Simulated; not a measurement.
Put MgSi3N in P6/mmm (No. 191): Mg on 1a; Si on 3g; N on 1b.

Level of theory: DFT PBE, scalar-relativistic, plane waves, PAW. Cutoff 420 eV, Γ-centred mesh, Gaussian smearing, no spin polarisation.

Energies over the elements count from the elements' standard structures at the same level (N₂ as a molecule), with no fitted energy shifts.

Question: Predict the relaxed structure.

Answer:

Space group P6/mmm (No. 191). a = 4.992 Å, b = 4.992 Å, c = 3.989 Å, α = 90.00°, β = 90.00°, γ = 120.00°
```csv
atom,site,symmetry,x,y,z
Mg,1a,6/mmm,0.0000,0.0000,0.0000
Si,3g,mmm,0.5000,0.0000,0.5000
N,1b,6/mmm,0.0000,0.0000,0.5000
```

Mg is surrounded by 2 N at 1.99 Å; Si has 2 N at 2.50 Å and 4 Si at 2.50 Å; N has 2 Mg at 1.99 Å and 6 Si at 2.50 Å. Another local minimum with the same sites may exist.

Question: And its energy and gap?

Answer: The energy over the elements is +0.72 eV/atom and the gap on the 12×12×10 mesh of the 5-atom cell is 0 eV (a metal). It can't be a ground state, since the elements alone are lower.

The last run used Gaussian smearing of 0.10 eV. Symmetry constrained the relaxation, so the result can be a saddle point. Another cell of MgSi3N relaxed alike, in Pm, lies 0.76 eV/atom lower, so this cell isn't the stable form at this level.

Wall-clock times with 5 atoms in the input, where recorded: PBE single point (3 runs), 2.1 to 7.2 s each; PBE cell relaxation (3 runs), 37 s to 3.9 min each. They ran on one thread of Intel Xeon at 2.7 GHz. Each time covers all that its run computed. The hosts were shared with other jobs. The program was a development build.
